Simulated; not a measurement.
Input and command of a calculation (plane waves; scalar-relativistic PAW potentials unless the input names others):

```yaml
crystal:
  lattice:
    - [3.6695, 0.0, 0.0]
    - [0.0, 3.6695, 0.0]
    - [0.0, 0.0, 3.6695]
  atoms:
    - { symbol: Tl, position: [0.0, 0.0, 0.0] }
    - { symbol: Cl, position: [0.5, 0.5, 0.5] }
basis:
  ecutwfc: 420
kpoints:
  mp_grid: { grid: [8, 8, 8] }
hamiltonian:
  xc: lda
scf:
  occupations: { method: gaussian, width: 0.02 }
  max_iter: 5
output:
  forces: true
  eigenvalues: true
  stress: true
```

```bash
dft run input.yaml --threads 1 --pin off --max-ram 1228MiB --backend cpu --events-out ev --progress --plain --runs-dir out
```

Abridged log:
```
Basis set: ecut = 420 eV, 949 PW (Γ)
Bands: 14, of which v1, the nominal top of the filled ones, is band 10 counted from 1 (9 counted from 0)
Symmetry: 48 space group operations
k-points: 35 of 512
SCF iter   1: F=—  HF=-12192.463991 eV  |F-HF|=—  |Δ(HF+E_count)|=         —  Δρ=6.96e-3  dr2=3.11e-2  ethr=1.77e-3  ⟨swp⟩=6.2  Hψ=2735  notcnv=0
SCF iter   2: F=—  HF=-12192.452785 eV  |F-HF|=—  |Δ(HF+E_count)|=   1.12e-2  Δρ=2.76e-3  dr2=2.47e-3  ethr=1.56e-4  ⟨swp⟩=2.7  Hψ=1191  notcnv=0
SCF iter   3: F=—  HF=-12192.452016 eV  |F-HF|=—  |Δ(HF+E_count)|=   7.69e-4  Δρ=1.10e-3  dr2=3.69e-4  ethr=1.24e-5  ⟨swp⟩=2.0  Hψ=2583  notcnv=0
SCF iter   4: F=—  HF=-12192.451922 eV  |F-HF|=—  |Δ(HF+E_count)|=   9.43e-5  Δρ=4.59e-4  dr2=6.41e-5  ethr=1.85e-6  ⟨swp⟩=2.1  Hψ=2343  notcnv=0
SCF iter   5: F=—  HF=-12192.451899 eV  |F-HF|=—  |Δ(HF+E_count)|=   2.31e-5  Δρ=8.86e-5  dr2=2.15e-6  ethr=3.21e-7  ⟨swp⟩=1.0  Hψ=1395  notcnv=0
```

Q: What should be changed?

A: The fault is too few SCF iterations (scf.max_iter: not typed → 5, the first being the value of the sound run). Setting it back cures it. The log, from which this was withheld above, says: «Error: did not converge after 5 iterations: dr2 = 2.15e-6 (threshold 1.00e-7), under the density mixer `msr1`, which `scf.mixing.algorithm: auto` chose by the deck's other keys (type `scf.mixing.algorithm: msr1` to keep it); raise `scf.max_iter`, which need not help a stalled SCF, or adjust the mixing (`scf.mixing`) or, under a smearing, its width (`scf.occupations.width` …» The run stopped without converging. A reference run from the same start on usual settings converged with pressure 0.79 GPa, largest force 0.000 eV/Å, gap on the mesh 1.51 eV.

Time: 0.73 s on 1 thread of Intel(R) Xeon(R) 6975P-C (Granite Rapids) (shared host), peak memory 0.32 GiB.